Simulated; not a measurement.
## What a trial cell of YF3 relaxes into

Theory: DFT PBE, scalar-relativistic, plane waves, PAW. Cutoff 420 eV, Γ-centred k mesh, Gaussian smearing, no spin polarisation in the final step.

The start puts YF3 on the A15 structure type (Pm-3n, No. 223), with Y in place of Si, F in place of Cr, at a guessed volume.

```
CELL_PARAMETERS angstrom
4.78907 0.00000 0.00000
0.00000 4.78907 0.00000
0.00000 0.00000 4.78907
ATOMIC_POSITIONS crystal
Y 0.00000 0.00000 0.00000
Y 0.50000 0.50000 0.50000
F 0.00000 0.50000 0.25000
F 0.00000 0.50000 0.75000
F 0.25000 0.00000 0.50000
F 0.75000 0.00000 0.50000
F 0.50000 0.75000 0.00000
F 0.50000 0.25000 0.00000
```

Cell and atoms relax at zero pressure; the relaxation can't lower the symmetry of the start. After a coarse first stage the cell is made exact in the group found at 0.06 Å.

Formation energies are uncorrected and refer to the elements' standard structures at the same level (F₂ as a molecule).

Describe the relaxed structure.

It keeps Pm-3n (No. 223). The result has the A15 structure. Conventional cell: a = 4.443 Å. Around Y lie 12 F at 2.48 Å; F has 2 F at 2.22 Å, 4 Y at 2.48 Å and 8 F at 2.72 Å.

```cif
data_structure
_symmetry_space_group_name_H-M 'Pm-3n'
_symmetry_Int_Tables_number 223
_cell_length_a 4.4433
_cell_length_b 4.4433
_cell_length_c 4.4433
_cell_angle_alpha 90.000
_cell_angle_beta 90.000
_cell_angle_gamma 90.000
_cell_volume 87.72
loop_
_atom_site_label
_atom_site_type_symbol
_atom_site_symmetry_multiplicity
_atom_site_Wyckoff_symbol
_atom_site_fract_x
_atom_site_fract_y
_atom_site_fract_z
_atom_site_occupancy
Y1 Y 2 a 0.00000 0.00000 0.00000 1
F1 F 6 c 0.00000 0.50000 0.25000 1
```

What are its volume, energy, density and gap?

The volume per atom is 10.97 Å³, the density is 5.52 g/cm³ and the energy over the elements is -3.812 eV/atom. The gap on the 6×6×6 mesh is 5.05 eV.

The final run used a 6×6×6 mesh on its 8-atom cell and 0.02 eV smearing. A structure relaxed within its symmetry needn't be a true minimum. The steps took of the order of 15 core-seconds in all.